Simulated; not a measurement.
Method: DFT PBE, scalar-relativistic, plane waves, PAW. Several structures of ZrNbTe3 were relaxed, and the powder pattern of one of them was computed from 10° to 70° in 2θ (λ = 1.5406 Å; lines under 1 % are left out).

Cu Kα1 powder pattern (kinematic, no thermal factors).
2θ (°) (relative intensity): 12.13 (100), 17.12 (20), 21.03 (24), 24.30 (3), 24.39 (30), 27.24 (90), 29.95 (14), 34.64 (73), 34.70 (44), 36.83 (26), 38.88 (5), 40.87 (8), 40.98 (4), 42.82 (27), 44.72 (68), 46.43 (8), 49.80 (26), 49.98 (4), 51.45 (10), 51.54 (1), 53.04 (1), 53.22 (2), 54.63 (2), 54.71 (3), 56.20 (12), 56.33 (6), 57.68 (22), 59.20 (2), 62.12 (16), 62.24 (8), 63.75 (3), 64.91 (1), 65.07 (2), 66.32 (2), 66.55 (2), 69.14 (37), 69.29 (6)

**Question.** Which structure gives it?
A.

Space group R-3m:H (No. 166). a = 6.717 Å, b = 6.717 Å, c = 12.348 Å, α = 90.00°, β = 90.00°, γ = 120.00°
| atom | site | symmetry | x | y | z |
| --- | --- | --- | --- | --- | --- |
| Zr | 3b | -3m | 0.3333 | 0.6667 | 0.1667 |
| Nb | 3a | -3m | 0.0000 | 0.0000 | 0.0000 |
| Te | 9e | .2/m | 0.1667 | 0.3333 | 0.3333 |

B.

Space group Pm-3m (No. 221). a = 5.381 Å, b = 5.381 Å, c = 5.381 Å, α = 90.00°, β = 90.00°, γ = 90.00°
| atom | site | symmetry | x | y | z |
| --- | --- | --- | --- | --- | --- |
| Zr | 1a | m-3m | 0.0000 | 0.0000 | 0.0000 |
| Nb | 1b | m-3m | 0.5000 | 0.5000 | 0.5000 |
| Te | 3c | 4/mm.m | 0.0000 | 0.5000 | 0.5000 |

C.

Space group P4mm (No. 99). a = 5.175 Å, b = 5.175 Å, c = 7.293 Å, α = 90.00°, β = 90.00°, γ = 90.00°
| atom | site | symmetry | x | y | z |
| --- | --- | --- | --- | --- | --- |
| Zr | 1b | 4mm | 0.5000 | 0.5000 | 0.2925 |
| Nb | 1a | 4mm | 0.0000 | 0.0000 | 0.2790 |
| Te | 1b | 4mm | 0.5000 | 0.5000 | 0.9339 |
| Te | 2c | 2mm. | 0.5000 | 0.0000 | 0.4595 |

**Answer.** C. Its strongest line, at 2θ = 12.13°, has d = λ/(2 sin θ) = 7.293 Å and is the (0 0 1) reflection of the conventional P4mm cell with a = 5.175 Å, c = 7.293 Å. The others have their strongest lines at 34.0° (A); 33.3° (B).

The cells needn't be stable.
